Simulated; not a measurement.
Calculated Ta-181 NMR of the central transition for LiTaO3

Cell: a COD entry, ions relaxed with PBE at fixed cell.

Space group R3c:H (No. 161); a = 5.1533, c = 13.7806 Å, γ = 120.00°.

| site | Wyckoff | site symmetry | x | y | z |
| --- | --- | --- | --- | --- | --- |
| Li | 6a | 3. | 0.0000 | 0.0000 | 0.7129 |
| Ta | 6a | 3. | 0.0000 | 0.0000 | 0.9949 |
| O | 18b | 1 | 0.6770 | 0.7119 | 0.5922 |

One atom of each set is listed; the run and its k-mesh use a cell of 10 atoms with edges of 5.47, 5.47, 5.47 Å.

Level of theory: DFT, LDA, plane waves and PAW, scalar-relativistic, 420 eV cutoff, Γ-centred 7×7×7 k-points, Fermi–Dirac smearing 0.02 eV.

Ta-181 has I = 7/2 and Q = 3170 mb (Pyykkö 2018); at 35.2 T its Larmor frequency is ν₀ = 181.7 MHz (from the bare nuclear moment; shielding lowers the observed one by a per cent or two). Only the quadrupole interaction is simulated: positions count from each site's isotropic chemical shift, and shift anisotropy, dipolar and J coupling are left out.

(1) Give C_Q, η, the quadrupolar product P_Q = |C_Q|(1 + η²/3)^½, the second-order isotropic shift and the breadth of the pattern (static powder) for each Ta site.

Answers

(1) 

| site | first shell | C_Q (MHz) | η | P_Q (MHz) | δ_QIS (ppm) | breadth (kHz) |
| --- | --- | --- | --- | --- | --- | --- |
| Ta | 6 O at 1.92–2.07 Å | 353 | 0.00 | 353 | -9630 | 9115 |

δ_QIS = −(ν_Q²/30ν₀²)[I(I+1) − 3/4](1 + η²/3) × 10⁶ ppm with ν_Q = 3|C_Q|/[2I(2I−1)]; it falls as 1/B₀² in ppm, and the breadth as 1/B₀ in kHz.

An axis of threefold or higher order runs through Ta, so V_zz lies along it and η is zero.

At this cell the LDA pressure is -8 GPa, so with LDA the cell would shrink if it were relaxed. The largest force is 0.3 eV/Å, so the atoms aren't at the calculated equilibrium and relaxing them would move these values. Without spin–orbit coupling the gradients at and beside Ta can be off by some per cent, at some sites by more.

Hardware: 4 threads of Intel Xeon 6975P-C (Granite Rapids) (x86_64; 16 cores open to the job, memory cap 8.0 GiB, no GPU), a shared host with a load of 0.4 a core. Wall time 4.2 s, CPU time 14 s, peak memory 0.6 GiB.
